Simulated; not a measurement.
An input:

```yaml
crystal:
  lattice:
    - [2.5537576109, 0.0, 0.0]
    - [-1.2768788055, 2.2116189662, 0.0]
    - [0.0, 0.0, 8.3405723573]
  atoms:
    - { symbol: Fe, position: [0.0, 0.0, 0.0], spin: 2.5 }
    - { symbol: Fe, position: [0.0, 0.0, 0.5], spin: 2.5 }
    - { symbol: Fe, position: [0.3333333333, 0.6666666667, 0.25], spin: 2.5 }
    - { symbol: Fe, position: [0.6666666667, 0.3333333333, 0.75], spin: 2.5 }
hamiltonian:
  xc: blyp
  pseudopotentials:
    kind: paw
    paw:
      Fe: "pseudopotentials/Fe.paw"
basis:
  ecutwfc: 420
  fft_grid_basis: typed
kpoints:
  mp_grid: { grid: [14, 14, 4], shift: [0, 0, 0] }
magnetization:
  spin_polarized: true
scf:
  occupations: { method: fermi_dirac, width: 0.05 }
relax:
  max_steps: 60
  f_tol: 0.01
  cell: {}
output:
  write_density: true
  write_potential: true
  elf: true
  volumetric_format: npy
```

Output

```
Engine: dft, x86_64-unknown-linux-gnu
Pseudopotentials: kind: paw
Pseudopotential: Fe, paw, valence charge 16, recommended cutoff 420 eV (normal) 
Functional definition: BLYP
  parameter beta = 0.0042
  parameter a = 0.04918
  parameter b = 0.132
  parameter c = 0.2533
  parameter d = 0.349
  exchange = b88_x(beta = beta)
  correlation = lyp_c(a = a, b = b, c = c, d = d)
Crystal: 4 atoms, lattice volume = 47.107 Å³
Basis set: ecut = 420 eV, 945 PW (Γ), exchange–correlation on 36×36×120 points (8 copies of the dense FFT grid, shifted against one another)
Bands: 45, of which v1, the nominal top of the filled ones, is band 32 counted from 1 (31 counted from 0)
Symmetry: 24 space group operations
Space group: P63/mmc (ITA 194), of the structure as read, at distance tolerance 3.6e-5 Å
Magnetic group: BNS 194.263 (UNI 1493), of the structure as read, at distance tolerance 3.6e-5 Å
k-points: 72 of 784
Non-local potential: Fe, projectors of the file, l = 0: 3, l = 1: 2, l = 2: 3, l = 3: 1
PAW form: soft (Blöchl's): semilocal exchange-correlation on the pseudo side does not see the compensation charge
PAW frozen core: Fe, regenerated for the run's functional, and the local potential with it (the file was generated under x = pbe(κ = 0.804, μ = 0.2195149727645171), c = pbe(β = 0.06672455060314922))
PAW one-centre angular grid: Fe, 590 points (default); XC on 64 Gauss nodes
Initial density: superposition of atomic densities (chi_scale 0.1, normalization cell)
Starting moments: Σ|m| = 10 μB on 4 of 4 sites
Initial wavefunctions: pseudopotential atomic-orbital guess
Functional: x = b88, c = lyp
SCF iter   1: F=—  HF=-17950.517712 eV  |F-HF|=—  |Δ(HF+E_count)|=         —  Δρ=6.47e-2 (↑3.98e-2 ↓6.47e-2)  dr2=3.06e0  dr2_m=1.68e-1  M=9.029 μB ∫|m|=9.181 μB  β_m=0.30  ethr=3.10e-3  ⟨swp⟩=5.5  Hψ=21096  notcnv=0  defer=56
Mixer restart at iter 1: flushing history
spin=Collinear: Kerker preconditioning applied to the charge; magnetization (m = ρ↑ − ρ↓) channel mixes plain (no charge-response kernel on spin).
...
Free energy (F): -17952.084635 eV
Harris-Foulkes:  -17952.084635 eV  (|F-HF|=7.28e-12)
Internal energy: -17952.048430 eV  (E = F + TS)
E sigma→0 (E₀):  -17952.066533 eV
Entropy (-TS):   -0.036206 eV (-9.051 meV/atom)
Fermi energy:    17.129288 eV
--- Per-component energies (eV) ---
  E_band       = -927.856828
  E_kinetic    = 1396.448386
  E_local      = -8757.588924  (includes V_loc(G=0)·N_el)
  E_nonlocal   = 877.231666
  E_hartree    = 3674.284227
  E_xc         = -460.958482
  E_vxc        = -591.985449  (∫ρ·V_xc dr)
  E_paw        = -5510.696178  (= ΣΔE_a)
  E_vpaw       = -1200.534420  (= ΣTr[D̂ρ^β])
  E_aug_tail   = 0.003624  (compensation charges beyond the density's cutoff)
  E_ewald      = -9170.812546
  E_core_change = 0.039797  (= ΣΔE_core)
  E_smearing   = -0.036206  (= −TS)
  E_closure    = -0.000000  (closes the sum)
  Σ components = -17952.084635   (vs F -17952.084635, Δ=0.00e0)
--- Forces (eV/Å), atoms counted from 1 ---
  atom   1  Fe     0.00000000     0.00000000    -0.00000000
  atom   2  Fe    -0.00000000     0.00000000     0.00000000
  atom   3  Fe    -0.00000000     0.00000000    -0.00000000
  atom   4  Fe     0.00000000    -0.00000000     0.00000000
  max |Σ_I F_I| component: 4.63e-18 eV/Å
--- Stress (GPa, compression-positive) ---
        0.001763       0.000000       0.000000
       -0.000000       0.001763       0.000000
        0.000000       0.000000       0.013414
  P = ⅓ Tr σ = 0.0056 GPa (0.056 kbar)
--- Band table (eV; the first three rows and the last of 144) ---
  k-point 0 ↑: bands = ["-70.8620", "-70.8478", "-70.8382", "-70.8239", "-37.0967", "-36.9935", "-36.9535", "-36.8488", "-36.8327", "-36.8327", "-36.8215", "-36.8215", "-36.8147", "-36.8147", "-36.8034", "-36.8034", "9.0579", "10.9140", "10.9297", "12.4398", "14.3947", "14.4469", "14.5914", "14.7917", "14.7917", "14.8440", "14.8440", "14.9848", "14.9848", "15.0438", "15.0438", "15.6627", "15.6627", "15.9738", "15.9738", "16.1175", "16.1175", "16.4564", "16.4564", "16.6035", "22.0659", "29.2989", "29.3115", "37.8156", "38.0725"]
  k-point 1 ↑: bands = ["-70.8607", "-70.8515", "-70.8344", "-70.8253", "-37.0876", "-37.0243", "-36.9225", "-36.8581", "-36.8317", "-36.8317", "-36.8245", "-36.8245", "-36.8117", "-36.8117", "-36.8044", "-36.8044", "9.1883", "10.1727", "11.6614", "12.3867", "14.4178", "14.5639", "14.6444", "14.8085", "14.8085", "14.8540", "14.8540", "14.9687", "14.9687", "15.0198", "15.0198", "15.7004", "15.7004", "15.8985", "15.8985", "16.1231", "16.2032", "16.2032", "16.4217", "16.4217", "22.8287", "26.8312", "31.9140", "36.8775", "38.1467"]
  k-point 2 ↑: bands = ["-70.8569", "-70.8569", "-70.8291", "-70.8291", "-37.0619", "-37.0619", "-36.8844", "-36.8844", "-36.8287", "-36.8287", "-36.8287", "-36.8287", "-36.8074", "-36.8074", "-36.8074", "-36.8074", "9.5704", "9.5704", "12.1676", "12.1676", "14.4936", "14.4936", "14.8453", "14.8453", "14.8453", "14.8453", "14.9737", "14.9737", "14.9737", "14.9737", "15.2529", "15.2529", "15.7907", "15.7907", "15.7907", "15.7907", "16.3277", "16.3277", "16.3277", "16.3277", "24.5998", "24.5998", "34.5427", "34.5427", "38.3481"]
  k-point 71 ↓: bands = ["-67.8061", "-67.8061", "-67.8030", "-67.8030", "-34.1849", "-34.1849", "-34.1605", "-34.1605", "-34.1302", "-34.1302", "-34.1022", "-34.1022", "-33.9984", "-33.9984", "-33.9815", "-33.9815", "15.2596", "15.2596", "15.3605", "15.3605", "15.5232", "15.5232", "15.6994", "15.6994", "16.4777", "16.4777", "16.5791", "16.5791", "17.7368", "17.7368", "18.3302", "18.3302", "18.9373", "18.9373", "19.1500", "19.1500", "22.9719", "22.9719", "23.6545", "23.6545", "25.1668", "25.1668", "26.5370", "26.5370", "28.0395"]
--- Relaxed structure (8 steps of the walk, 8 accepted, 2 SCFs on fresh bases) ---
  F+E_penalty+E_count = -17952.08463549 eV   max|allowed force component| = 2.660e-17 eV/Å   (the final SCF, on the basis selected at the relaxed cell)
  cell:  # Å, volume = 49.9859 Å³
    - [2.5509642394348133, 2.883598313012288e-11, 0.0]
    - [-1.2754821197423791, 2.2091998354817792, 0.0]
    - [0.0, 0.0, 8.869687508258842]
  atoms:
    - { symbol: Fe, position: [-2.220349886894413e-35, -2.948100659409676e-35, -2.8863875611329987e-36] }
    - { symbol: Fe, position: [-3.9403647199561636e-35, 3.03881144901127e-35, 0.5] }
    - { symbol: Fe, position: [0.3333333333333333, 0.6666666666666667, 0.25] }
    - { symbol: Fe, position: [0.6666666666666669, 0.3333333333333333, 0.7500000000000001] }
```

Launched by

```sh
dft run input.yaml --threads 2 --pin off --max-ram 5120MiB --backend cpu --events-out ev --progress --plain --runs-dir out
```

On 2 threads of Intel(R) Xeon(R) 6975P-C (Granite Rapids) (shared host) this took about 49 s of wall time and 95 s of CPU time.
